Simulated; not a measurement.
# Structure search for ZnGe2N2

These are results of DFT PBE, scalar-relativistic, plane waves, PAW, not measurements. Settings: cutoff 420 eV, Γ-centred meshes spaced at most about 0.3 Å⁻¹, and about 0.25 Å⁻¹ or finer for metals (2π included), Gaussian smearing. No spin polarisation.

Energies over the elements count from the elements' standard structures at the same level (N₂ as a molecule), with no fitted energy shifts.

All energies are static (0 K, no zero-point motion). The comparison covers the computed candidates alone. For metals, differences of a few meV/atom aren't resolved. Weakly bound directions are ill-defined at this level, which has no dispersion term (C2, P-3m1 at 15.5 Å³/atom, R-3m, Cmmm), and this can change margins and order among such cells. Kohn–Sham gaps at this level usually fall short of measured ones. The zero gap of P-3m1 at 13.6 Å³/atom, Ibam, P-3m1 at 15.5 Å³/atom, I4/mmm, Cmmm may come from the functional, which often closes small gaps.

Invented guesses were relaxed alike, and ends that match in structure were merged. ΔE counts from the first row. Coordination counts N atoms around Ge and Zn (those within 1.25 times the shortest such distance or 1.15 times the sum of covalent radii; a plus sign parts nearer from farther groups; the shortest distance is added where it is long for a bond; a slash parts the counts of unlike sites). The ends were matched against large subsets of the Crystallography Open Database and the Materials Project, so a missing match doesn't prove that a structure is unreported.

```tsv
#	reached from	type and space group	atoms	Å³/atom	coordination	ΔE (meV/atom)	gap on mesh (eV)	in databases
1	Ge2SeN2 type (Cmc2_1)	Cmc2_1 (No. 36)	10	20.0	Zn 6 from 3.5 Å, Ge 3	0	0.00	no match
2	a cell proposed by chemical analogy	P-3m1 (No. 164)	5	13.6	Zn 2, Ge 3	30	0.00	no match
3	a cell proposed by chemical analogy	Ibam (No. 72)	10	14.1	Zn 4, Ge 2	52	0.00	no match
4	NiH2O2 type (C2)	C2 (No. 5)	5	14.8	Zn 4, Ge 3	115	0.76	no match
5	MgAl2Si2 type (P-3m1)	P-3m1 (No. 164)	5	15.5	Zn 6 from 3.5 Å, Ge 3	129	0.00	no match
6	NiAg2O2 type (R-3m)	R-3m (No. 166)	5	15.3	Zn 6, Ge 3	130	1.09	no match
7	La2Ni2I type (P-6m2)	P-6m2 (No. 187)	5	19.7	Zn 6 from 2.8 Å, Ge 6+6 from 3.4 Å	385	0.00	no match
8	Pb2ClO2 type (I4/mmm)	I4/mmm (No. 139)	5	12.9	Zn 8 from 2.9 Å, Ge 4	431	0.00	no match
9	Sr2ZnP2 type (P-6m2)	P-6m2 (No. 187)	5	19.8	Zn 6+6 from 3.4 Å, Ge 6 from 2.9 Å/6+6 from 3.4 Å	539	0.00	no match
10	AlFe2B2 type (Cmmm)	Cmmm (No. 65)	5	15.1	Zn 8 from 3.5 Å, Ge 4	564	0.00	no match
11	random cell	P-6m2 (No. 187)	5	14.0	Zn 3+2 from 2.3 Å, Ge 3 from 2.3 Å	1000	0.00	no match
12	random cell	P6mm (No. 183)	5	16.3	Zn 6 from 2.5 Å, Ge 6 from 2.3 Å/12 from 4.2 Å	1337	0.00	no match
```

The lowest: Space group Cmc2_1 (No. 36), orthorhombic, a = 12.753 Å, b = 5.991 Å, c = 5.248 Å. Zn is surrounded by 2 Ge at 2.47 Å; Ge has 3 N at 1.87–1.89 Å and 1 Zn at 2.47 Å; N has 3 Ge at 1.87–1.89 Å. Its energy over the elements is +0.20 eV/atom. It can't be a ground state, since the elements alone are lower. An observed structure of this formula, if there is one, may be missing.

Space group Cmc2_1 (No. 36). a = 12.753 Å, b = 5.991 Å, c = 5.248 Å, α = 90.00°, β = 90.00°, γ = 90.00°
```tsv
atom	site	symmetry	x	y	z
Zn	4a	m..	0.0000	0.8611	0.7931
Ge	8b	1	0.6933	0.3557	0.8106
N	8b	1	0.7426	0.3850	0.1449
```

The second: Space group P-3m1 (No. 164), trigonal, a = 3.125 Å, c = 8.031 Å. Zn has 2 N at 1.98 Å; around Ge lie 3 N at 2.01 Å; N is surrounded by 1 Zn at 1.98 Å and 3 Ge at 2.01 Å. The shortest distance is 1.87 Å (Ge–N) in the first and 1.98 Å (Zn–N) in the second. Cells relaxed within their symmetry can be saddle points.

```
CELL_PARAMETERS angstrom
3.12542 0.00000 0.00000
-1.56271 2.70670 0.00000
0.00000 0.00000 8.03070
ATOMIC_POSITIONS crystal
Zn 0.00000 0.00000 0.00000
Ge 0.33333 0.66667 0.35662
Ge 0.66667 0.33333 0.64338
N 0.00000 0.00000 0.75357
N 0.00000 0.00000 0.24643
```

Some structure types and database cells were kept out of the candidates from the start, so a known form may be missing.
